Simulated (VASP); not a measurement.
Here is a VASP 6.6.1 calculation.

Contents of INCAR:

```
SYSTEM = Si8H3
PREC     = Accurate       ! precision mode
ENCUT    = 400            ! plane-wave cutoff, eV
EDIFF    = 1E-6           ! SCF threshold, eV
ISMEAR   = 0              ! smearing method
SIGMA    = 0.05           ! smearing width, eV
LREAL    = Auto         
LASPH    = .TRUE.         ! aspherical terms in the spheres
NELM     = 60             ! most SCF steps
ALGO     = Normal         ! electronic algorithm
ISIF     = 2              ! what is computed and relaxed
LWAVE    = .FALSE.        ! write WAVECAR
LCHARG   = .FALSE.        ! write CHGCAR
NBANDS   = 144            ! bands
ISYM     = 0            
NCORE    = 4
```

Contents of KPOINTS:

```
regular mesh
0
G
  1 1 1
  0 0 0
```

File POSCAR:

```
Si8H3                                   
1.0
    7.6805938572      7.6805938572      0.0000000000
   -7.6805938572      7.6805938572      0.0000000000
    0.0000000000      0.0000000000     23.4276500000
  Si              H             
    48    18
Selective dynamics
Direct
     0.6957454644335953    0.3011972533687277    0.4071510132685963   T   T   T
     0.8172303386439898    0.6808471335657131    0.4101230707174423   T   T   T
     0.0597216293235246    0.9443763491217892    0.4085593389241922   T   T   T
     0.3052942980850092    0.1946183538388504    0.4306536683411058   T   T   T
     0.9651579453714084    0.5378431891600780    0.4398309471551599   T   T   T
     0.2110633575812875    0.7900977017435008    0.4251969627671273   T   T   T
     0.4602629584842697    0.0337570154429253    0.4445420778786375   T   T   T
     0.5487799161169836    0.4482876679805544    0.4231499507155589   T   T   T
     0.8789188800850418    0.3899568103861867    0.3767229648474977   T   T   T
     0.8765707966940133    0.8722350872305820    0.3739006940977543   T   T   T
     0.1366008597032980    0.1273640632444147    0.3748998254903493   T   T   T
     0.3777602665507794    0.3655239549772182    0.3773791118891205   T   T   T
     0.1136582392787733    0.6261823122175183    0.3774885129266006   T   T   T
     0.3744245797143226    0.8904733794606148    0.3784856836361299   T   T   T
     0.6051094937867298    0.1183379052913638    0.3790914279421086   T   T   T
     0.6251778410210114    0.6184546164083644    0.3756583066743477   T   T   T
     0.0003127480905255    0.2524166495949684    0.3226344743778039   T   T   T
     0.0052588044587562    0.7481260395692718    0.3121828260800945   T   T   T
     0.2518131926285714    0.9976174563796940    0.3132260873895714   T   T   T
     0.4988520358312324    0.2496653500846634    0.3148414420475606   T   T   T
     0.2487474325807456    0.4991440036832573    0.3247005876253847   T   T   T
     0.4974103094422282    0.7543392975257684    0.3239986975305288   T   T   T
     0.7438776492141644    0.0029187806879927    0.3224951249629026   T   T   T
     0.7510359416414458    0.4995553201109434    0.3130680116315395   T   T   T
     0.8731394472005617    0.1265424108508700    0.2643314896119709   T   T   T
     0.8762477568922910    0.6254927236806908    0.2569271412729427   T   T   T
     0.1255744485095741    0.8768466406578036    0.2565024796929015   T   T   T
     0.3752399343528297    0.1247193876244303    0.2572712020278220   T   T   T
     0.1261454711126272    0.3754507466614375    0.2633539828640508   T   T   T
     0.3739405104756871    0.6257734820722330    0.2651733772785669   T   T   T
     0.6243898952304061    0.8739692933660297    0.2632077958859549   T   T   T
     0.6221569387337212    0.3754405801297468    0.2582940365481263   T   T   T
     0.7501425797557191    0.2497649433153730    0.2029270218224534   T   T   T
     0.7484021010247554    0.7517148461760050    0.2023350191707168   T   T   T
     0.9966746924524930    0.0033313309084957    0.2027719423676999   T   T   T
     0.2486770482021788    0.2515840269058246    0.2024341338412260   T   T   T
     0.0026183246106272    0.4981179061409417    0.2021887730133864   T   T   T
     0.2519744705614741    0.7481089178116531    0.2026323787628650   T   T   T
     0.5014750555745271    0.9976993966768058    0.2021758942387437   T   T   T
     0.4967854075358877    0.5029692574236341    0.2031430597874674   T   T   T
     0.8750000000000000    0.3750000000000000    0.1455075519999980   F   F   F
     0.8750000000000000    0.8750000000000000    0.1455075519999980   F   F   F
     0.1250000000000000    0.1250000000000000    0.1455075519999980   F   F   F
     0.3750000000000000    0.3750000000000000    0.1455075519999980   F   F   F
     0.1250000000000000    0.6250000000000000    0.1455075519999980   F   F   F
     0.3750000000000000    0.8750000000000000    0.1455075519999980   F   F   F
     0.6250000000000000    0.1250000000000000    0.1455075519999980   F   F   F
     0.6250000000000000    0.6250000000000000    0.1455075519999980   F   F   F
     0.9516281893000027    0.2983718106999973    0.1067115139999970   F   F   F
     0.7983718106999973    0.4516281893000027    0.1067115139999970   F   F   F
     0.9516281893000027    0.7983718106999973    0.1067115139999970   F   F   F
     0.7983718106999973    0.9516281893000027    0.1067115139999970   F   F   F
     0.2016281893000027    0.0483718106999973    0.1067115139999970   F   F   F
     0.0483718106999973    0.2016281893000027    0.1067115139999970   F   F   F
     0.4516281893000027    0.2983718106999973    0.1067115139999970   F   F   F
     0.2983718106999973    0.4516281893000027    0.1067115139999970   F   F   F
     0.2016281893000027    0.5483718106999973    0.1067115139999970   F   F   F
     0.0483718106999973    0.7016281893000027    0.1067115139999970   F   F   F
     0.4516281893000027    0.7983718106999973    0.1067115139999970   F   F   F
     0.2983718106999973    0.9516281893000027    0.1067115139999970   F   F   F
     0.7016281893000027    0.0483718106999973    0.1067115139999970   F   F   F
     0.5483718106999973    0.2016281893000027    0.1067115139999970   F   F   F
     0.7016281893000027    0.5483718106999973    0.1067115139999970   F   F   F
     0.5483718106999973    0.7016281893000027    0.1067115139999970   F   F   F
     0.2283937346846074    0.7710820447136753    0.4880638931785867   T   T   T
     0.2551535061245290    0.2369264612976949    0.4872518177488566   T   T   T
```

Potentials or basis: VASP PAW LDA potentials, release 64 (Si, H).

Run with:

```console
$ cat potpaw_LDA.64/Si/POTCAR potpaw_LDA.64/H/POTCAR > POTCAR
$ mpirun -np 8 vasp_gam > vasp.out
```

Predict the band gap on the k mesh.

0.46 eV, direct.

Estimate the largest force.

0.360 eV/Å.

Forces in eV/Å, atoms in the order of the input:
```
Si  -0.171 -0.028 -0.255
Si   0.205 -0.001 -0.251
Si   0.167  0.036 -0.240
Si   0.108 -0.010 -0.182
Si  -0.150  0.000 -0.257
Si  -0.154  0.008 -0.220
Si  -0.087 -0.009 -0.177
Si   0.137 -0.013 -0.264
Si  -0.117 -0.022  0.034
Si   0.133 -0.010  0.010
Si   0.111 -0.060  0.022
Si   0.083  0.026  0.034
Si  -0.100 -0.013  0.042
Si  -0.074 -0.016  0.030
Si  -0.093  0.059  0.022
Si   0.107  0.024  0.018
Si   0.001  0.005  0.005
Si  -0.054 -0.004  0.132
Si  -0.034 -0.050  0.085
Si   0.032  0.078  0.102
Si   0.003 -0.001 -0.001
Si   0.010 -0.001 -0.002
Si   0.016 -0.001  0.001
Si  -0.002 -0.001  0.177
Si  -0.003 -0.009 -0.012
Si  -0.005  0.016 -0.003
Si  -0.009  0.004  0.011
Si  -0.005 -0.012 -0.010
Si   0.000  0.002 -0.004
Si   0.009  0.003 -0.011
Si  -0.004  0.010  0.001
Si  -0.005 -0.013 -0.002
Si  -0.009 -0.001 -0.030
Si   0.018 -0.001 -0.051
Si   0.009  0.002 -0.040
Si   0.014  0.004 -0.048
Si  -0.001 -0.002 -0.053
Si  -0.012  0.000 -0.046
Si  -0.007  0.003 -0.045
Si   0.005 -0.007 -0.038
Si   0.209 -0.006  0.209
Si  -0.285  0.007  0.180
Si  -0.299  0.016  0.199
Si  -0.268  0.032  0.198
Si   0.269  0.051  0.117
Si   0.293 -0.047  0.101
Si   0.222 -0.005  0.197
Si  -0.247 -0.048  0.228
H   -0.120 -0.023 -0.024
H    0.111  0.010  0.032
H   -0.103  0.022  0.052
H    0.117 -0.002 -0.035
H   -0.105 -0.029  0.049
H    0.128  0.007 -0.040
H   -0.107  0.027  0.040
H    0.151 -0.017 -0.034
H   -0.150  0.023 -0.038
H    0.114  0.003  0.031
H   -0.146 -0.015 -0.048
H    0.114 -0.008  0.032
H   -0.116  0.017 -0.037
H    0.111 -0.009  0.032
H   -0.104 -0.022  0.046
H    0.135  0.018 -0.022
H    0.006  0.001  0.049
H   -0.003  0.001  0.003
```

A hybrid or GW would open this gap; LDA tends to underestimate it.

Time and hardware: the LDA single point behind this (66 atoms in its input) took 96 s of wall time on 8 MPI ranks of Intel Xeon 6975P-C (Granite Rapids). The host was shared with other jobs.
